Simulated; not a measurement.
**One structure, 3 elements: CaZn5, SrZn5, BaZn5**

Plane-wave DFT with scalar-relativistic PAW potentials, cutoff 420 eV, Γ-centred meshes chosen by cell and gap, Gaussian smearing with energies taken to zero width. Every cell was relaxed (cell and atoms) in a run of its own, within the symmetry of its start. Functional: PBE.

All members share space group F-43m and the same sites; only the element on one set of sites changes (Ca, Sr, Ba). Members needn't be the stable form of their composition. Energies over the elements, where given, are against the elements' standard states in the same functional (H₂, N₂, O₂ and halogens uncorrected, Hg as a solid). The first member:

Space group F-43m (No. 216). a = 7.567 Å, b = 7.567 Å, c = 7.567 Å, α = 90.00°, β = 90.00°, γ = 90.00°
```json
{"atom": "Ca", "site": "4a", "symmetry": "-43m", "x": "0.0000", "y": "0.0000", "z": "0.0000"}
{"atom": "Zn", "site": "16e", "symmetry": ".3m", "x": "0.1250", "y": "0.3750", "z": "0.8750"}
{"atom": "Zn", "site": "4c", "symmetry": "-43m", "x": "0.2500", "y": "0.2500", "z": "0.2500"}
```

| compound | V (Å³/atom) | a (Å) | energy over elements (eV/atom) |
| --- | --- | --- | --- |
| CaZn5 | 18.05 | 7.567 | -0.121 |
| BaZn5 | 21.33 | 8.000 | -0.028 |

Q: Predict the member with Sr.

A: V (Å³/atom) 19.63, a (Å) 7.781, energy over elements (eV/atom) -0.073. Interpolating linearly in period between Ca and Ba would give 19.69 Å³/atom (0.3 % too large), with -0.075 eV/atom over the elements. Over the whole series the volume grows at each step down the group; all are metallic on the mesh; binding against the elements weakens.

Spin-orbit coupling is left out, which matters for the bands of heavy elements.

Time and hardware: 7 timed runs behind this needed 2.9 to 76 s of wall time each (median 10 s), on one thread of Arm Neoverse V1 (where recorded). Launch command of the longest: `dft run input.yaml --threads 1 --pin off --max-ram 2560MiB --backend cpu --events-out ev --progress --plain --runs-dir out`. Some hosts were shared with other jobs. The program was a development build.
